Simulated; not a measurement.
Theory: DFT PBE, scalar-relativistic, plane waves, PAW. All cells share a 420 eV cutoff and Γ-centred k meshes spaced at most about 0.3 Å⁻¹ (about 0.25 or finer for metals, 2π included). No spin polarisation.

All energies are static (0 K, no zero-point motion).

Two forms of Be3TeO2 were relaxed alike.

A.

Space group Cmmm (No. 65). a = 4.803 Å, b = 13.512 Å, c = 2.558 Å, α = 90.00°, β = 90.00°, γ = 90.00°
```tsv
atom	site	symmetry	x	y	z
Be	4i	m2m	0.0000	0.2472	0.0000
Be	2c	mmm	0.5000	0.0000	0.5000
Te	2a	mmm	0.0000	0.0000	0.0000
O	4f	..2/m	0.7500	0.2500	0.5000
```

B.

Space group P4/mmm (No. 123). a = 5.335 Å, b = 5.335 Å, c = 5.536 Å, α = 90.00°, β = 90.00°, γ = 90.00°
```tsv
atom	site	symmetry	x	y	z
Be	2h	4mm	0.5000	0.5000	0.2511
Be	1a	4/mmm	0.0000	0.0000	0.0000
Te	1b	4/mmm	0.0000	0.0000	0.5000
O	1c	4/mmm	0.5000	0.5000	0.0000
O	1d	4/mmm	0.5000	0.5000	0.5000
```

**Question.** Which is lower in energy, and by how much?

**Answer.** A is lower, by 147 meV/atom. A has space group Cmmm (No. 65), 13.8 Å³/atom and no gap on its mesh; B has space group P4/mmm (No. 123), 26.3 Å³/atom and no gap. Counting O or Te atoms around Be (for each partner element, those within 1.25 times its shortest distance or 1.15 times the sum of covalent radii, where it is the nearest in units of that sum or under 1.3; the shortest distance is added where it exceeds 1.18 times the sum of covalent radii; a slash parts the counts of unlike sites), A has Be 4 and B has Be 2/2 from 2.8 Å. A holds Te–Te chains (shortest 2.56 Å); in B the shortest Te–Te distance is 5.34 Å. Both come from invented guesses. The lowest form computed isn't among them: it has space group P6/mmm (No. 191), 24.3 Å³/atom and lies 0.53 eV/atom below the best shown.

Weakly bound directions are ill-defined at this level, which has no dispersion term (Cmmm, P4/mmm), and this can change margins and order among such cells. Spin–orbit coupling, which can matter for Te, is left out. Cells relaxed within their symmetry can be saddle points. Some structure types and database cells were kept out of the candidates from the start, so a known form may be missing.
